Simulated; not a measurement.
Method: DFT PBE, scalar-relativistic, plane waves, PAW. Several structures of Ba4Nb were relaxed, and the powder pattern of one of them was computed from 10° to 70° in 2θ (λ = 1.5406 Å; lines under 1 % are left out).

Cu Kα1 powder pattern (kinematic, no thermal factors).
2θ (°) (relative intensity): 14.01 (13), 19.86 (11), 24.39 (92), 28.24 (100), 31.65 (7), 34.76 (5), 40.36 (76), 42.92 (4), 45.37 (3), 47.72 (45), 49.98 (27), 52.17 (2), 54.30 (3), 58.40 (13), 60.38 (2), 62.32 (1), 64.23 (18), 66.11 (35), 67.96 (1)

Task: Which structure gives it?
A.

```cif
data_structure
_symmetry_space_group_name_H-M 'I-43m'
_symmetry_Int_Tables_number 217
_cell_length_a 7.9706
_cell_length_b 7.9706
_cell_length_c 7.9706
_cell_angle_alpha 90.000
_cell_angle_beta 90.000
_cell_angle_gamma 90.000
_cell_volume 506.38
loop_
_atom_site_label
_atom_site_type_symbol
_atom_site_symmetry_multiplicity
_atom_site_Wyckoff_symbol
_atom_site_fract_x
_atom_site_fract_y
_atom_site_fract_z
_atom_site_occupancy
Ba1 Ba 8 c 0.19690 0.19690 0.19690 1
Nb1 Nb 2 a 0.00000 0.00000 0.00000 1
```

B.

```cif
data_structure
_symmetry_space_group_name_H-M 'Pm-3m'
_symmetry_Int_Tables_number 221
_cell_length_a 6.3160
_cell_length_b 6.3160
_cell_length_c 6.3160
_cell_angle_alpha 90.000
_cell_angle_beta 90.000
_cell_angle_gamma 90.000
_cell_volume 251.96
loop_
_atom_site_label
_atom_site_type_symbol
_atom_site_symmetry_multiplicity
_atom_site_Wyckoff_symbol
_atom_site_fract_x
_atom_site_fract_y
_atom_site_fract_z
_atom_site_occupancy
Ba1 Ba 3 c 0.00000 0.50000 0.50000 1
Ba2 Ba 1 a 0.00000 0.00000 0.00000 1
Nb1 Nb 1 b 0.50000 0.50000 0.50000 1
```

C.

```cif
data_structure
_symmetry_space_group_name_H-M 'I4/mmm'
_symmetry_Int_Tables_number 139
_cell_length_a 6.3973
_cell_length_b 6.3973
_cell_length_c 12.3986
_cell_angle_alpha 90.000
_cell_angle_beta 90.000
_cell_angle_gamma 90.000
_cell_volume 507.42
loop_
_atom_site_label
_atom_site_type_symbol
_atom_site_symmetry_multiplicity
_atom_site_Wyckoff_symbol
_atom_site_fract_x
_atom_site_fract_y
_atom_site_fract_z
_atom_site_occupancy
Ba1 Ba 4 e 0.00000 0.00000 0.25913 1
Ba2 Ba 4 c 0.00000 0.50000 0.00000 1
Nb1 Nb 2 a 0.00000 0.00000 0.00000 1
```

D.

```cif
data_structure
_symmetry_space_group_name_H-M 'Cmmm'
_symmetry_Int_Tables_number 65
_cell_length_a 10.5781
_cell_length_b 12.3815
_cell_length_c 4.0899
_cell_angle_alpha 90.000
_cell_angle_beta 90.000
_cell_angle_gamma 90.000
_cell_volume 535.67
loop_
_atom_site_label
_atom_site_type_symbol
_atom_site_symmetry_multiplicity
_atom_site_Wyckoff_symbol
_atom_site_fract_x
_atom_site_fract_y
_atom_site_fract_z
_atom_site_occupancy
Ba1 Ba 4 j 0.50000 0.71107 0.50000 1
Ba2 Ba 4 g 0.29543 0.00000 0.00000 1
Nb1 Nb 2 a 0.00000 0.00000 0.00000 1
```

Result: B. Its strongest line, at 2θ = 28.24°, has d = λ/(2 sin θ) = 3.158 Å and is the (2 0 0) reflection of the conventional Pm-3m cell with a = 6.316 Å. The others have their strongest lines at 27.4° (A); 24.3° (C); 26.1° (D).

The cells needn't be stable.
